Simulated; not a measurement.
# Ionic part of the dielectric constant of CdCl$_{2}$, mode by mode

These are results of DFT PBEsol, scalar-relativistic, plane waves, PAW, not measurements. Cutoff 420 eV, 8×8×8 k-points (Γ-centred), fixed occupations. No spin polarisation. Phonons by linear response, acoustic sum rule imposed.

It takes space group Fm-3m (No. 225, cubic). Conventional cell: a = 6.456 Å, b = 6.456 Å, c = 6.456 Å, α = 90.00°, β = 90.00°, γ = 90.00°. Cd (site symmetry m-3m) is surrounded by 8 Cl at 2.80 Å. Cl (site symmetry -43m) has 4 Cd at 2.80 Å as nearest neighbours.

The cell is the ideal cubic fluorite prototype; whether it is the stable structure of this composition wasn't checked.

The primitive cell has V = 67.27 Å³ and ε∞,xx = 4.484. Each polar mode adds Δε = (4.92064×10⁷/V)·S/ν² along x, with S its oscillator strength in e²/amu, ν in cm⁻¹ and V in Å³.

Problem. From these modes, find each Δε and ε0,xx.
| ν (cm⁻¹) | S_xx (e²/amu) |
| --- | --- |
| 93.1 | 0.1834 |

Solution.
```
ν (cm⁻¹)     Δε
    93.1  15.48
```

The sum is 15.476, so ε0,xx = 19.96; the run's tensor has 19.96.

Problem. Where do the longitudinal modes lie for a wave vector along x?

Solution. At 196 cm⁻¹. The Lyddane–Sachs–Teller product Π(ν_LO/ν_TO)² = 4.45 matches ε0/ε∞ = 4.45.

Run time: the PBEsol phonon run behind this took 3.5 min of wall time on one thread (processor not recorded). The command was `dft run input.yaml --threads 1 --pin off --max-ram 1228MiB --backend cpu --events-out ev --progress --plain --runs-dir out`. The program was a development build.
